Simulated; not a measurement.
Two free-standing sheets computed with an electronic-structure code: CdI₂ (1T monolayer, relaxed with r2SCAN, a = 4.290 Å); SnCl₂ (1T monolayer, relaxed with r2SCAN, a = 4.257 Å). These are one-electron levels of isolated sheets against the vacuum level; interface dipoles and quasiparticle corrections are left out. All cells are non-magnetic, without nuclear motion, and some may be hypothetical.

| level | CdI₂ valence top (eV) | CdI₂ conduction bottom (eV) | SnCl₂ valence top (eV) | SnCl₂ conduction bottom (eV) |
| --- | --- | --- | --- | --- |
| PBE | -6.36 | -3.86 | -6.69 | -4.35 |
| r2SCAN | -6.70 | -3.75 | -6.88 | -4.25 |
| HSE06 | -7.03 | -3.57 | -7.29 | -4.11 |
| HSE06+SOC | -6.66 | -3.54 | -7.28 | -4.15 |
| PBE0 | -7.39 | -3.23 | -7.66 | -3.78 |

(1) Work out the band offsets of the pair with HSE06+SOC.

(2) Which type of alignment is that, and where do carriers collect?

(3) What is the lattice mismatch?

(4) Do the edges of SnCl₂ straddle the water redox levels at pH 0, −4.44 and −5.67 eV?

## Answers

(1) Valence offset: -6.66 − (-7.28) = 0.62 eV, with CdI₂ on top. Conduction offset: |-3.54 − (-4.15)| = 0.61 eV, with SnCl₂ lower.

(2) Type II: holes collect in CdI₂ and electrons in SnCl₂, across an interlayer gap of -4.15 − (-6.66) = 2.51 eV. All levels in the table give this type.

(3) (4.257 − 4.290)/4.290 = -0.8 %, small enough for a commensurate stack with little strain.

(4) The conduction bottom, -4.15 eV, lies 0.29 eV above H⁺/H₂, and the valence top, -7.28 eV, 1.61 eV below O₂/H₂O: yes, before overpotentials and solvation.

Only the levels marked +SOC include spin-orbit coupling.

Where an edge lies off the special points, it is a point of the mesh or the k point where a search put PBE's edge or least direct gap, reused for the other functionals, whose own edges may lie a little apart; PBE's own value is read along its path and can be a few hundredths of an eV high.

The meshes of the hybrids are coarse, so their gaps aren't converged to the digits shown.

Time and hardware: 14 timed runs behind this (inputs of 3 atoms) took 6.5 s to 3.1 min of wall time each (median 27 s), on 2 threads of AMD EPYC 7R13 (Zen 3), plus one NVIDIA H100 GPU for 10 of the runs. Of these: PBE band structure (2 runs), 6.5 to 12 s each on 2 threads; r2SCAN relaxation (2 runs), 21 to 28 s each on one NVIDIA H100 GPU, with 2 threads; PBE relaxation (2 runs), 23 to 42 s each on one NVIDIA H100 GPU, with 2 threads; PBE0 single point (2 runs), 26 s to 1.7 min each on one NVIDIA H100 GPU, with 2 threads. This isn't a like-for-like benchmark. The hosts were shared, so the times are rough. The program was a development build.
